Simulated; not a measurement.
A relaxed cell of Ti₅Si₂Te is given with its symmetry left out. The cell was found from a structure generator's guess, not taken from experiment.

Theory: DFT PBE, scalar-relativistic, plane waves, PAW. Cutoff 420 eV, Γ-centred mesh, Gaussian smearing, no spin polarisation.

```yaml
crystal:
  lattice:
    - [2.11695, 1.22222, 9.27438]
    - [-2.11695, 1.22222, 9.27438]
    - [0.00000, -2.44444, 9.27438]
  atoms:
    - { symbol: Ti, position: [0.50000, 0.50000, 0.50000] }
    - { symbol: Ti, position: [0.39560, 0.39560, 0.39560] }
    - { symbol: Ti, position: [0.60440, 0.60440, 0.60440] }
    - { symbol: Ti, position: [0.20618, 0.20618, 0.20618] }
    - { symbol: Ti, position: [0.79382, 0.79382, 0.79382] }
    - { symbol: Si, position: [0.11043, 0.11043, 0.11043] }
    - { symbol: Si, position: [0.88957, 0.88957, 0.88957] }
    - { symbol: Te, position: [0.00000, 0.00000, 0.00000] }
```

The zero of energy is the elements' standard structures at the same level; no fitted shifts are applied.

Question: Find its symmetry and describe it.

Answer: R-3m (No. 166). Conventional cell: a = 4.234 Å, c = 27.823 Å. Ti on a site of symmetry -3m has 6 Ti at 2.68 Å, 6 Si at 2.90 Å and 2 Ti at 2.90 Å; Ti on a site of symmetry 3m has 3 Si at 2.79 Å, 4 Ti at 2.90–3.04 Å and 3 Te at 3.00 Å; Si is surrounded by 3 Ti at 2.49 Å, 7 Ti at 2.66–2.90 Å and 1 Te at 3.07 Å; Te is surrounded by 6 Ti at 3.00 Å and 2 Si at 3.07 Å; 1 more site not described.

Question: How far does it lie from the elements in energy?

Answer: −0.38 eV/atom.

Question: Is it a metal?

Answer: Yes, bands cross the Fermi level on the 12×12×12 mesh.

Question: From what recipe could a structure generator have reached it?

Answer: One such recipe: species swapped into a database cell of K5CuSb2 (R-3m, No. 166). Other recipes can lead to the same cell.

The last run used a 12×12×12 mesh for its 8-atom cell and Gaussian smearing of 0.10 eV. Spin–orbit coupling, which can matter for Te, is left out. The reference form of Te is held partly by dispersion forces, which this level lacks. A structure relaxed within its symmetry needn't be a true minimum. Another cell of the same search, in I4/mcm, lies 0.35 eV/atom lower, so this cell isn't the stable form at this level.

Wall time of the runs, where recorded: PBE single point (8 atoms), 96 s; PBE cell relaxation (3 runs, 8 to 16 atoms), 1.9 to 13 min each. They ran on one thread of Arm Neoverse V2. Launch command: `dft run input.yaml --threads 1 --pin off --max-ram 2560MiB --backend cpu --events-out ev --progress --plain --runs-dir out`. This isn't a like-for-like benchmark. The hosts were shared with other jobs. The program was a development build.
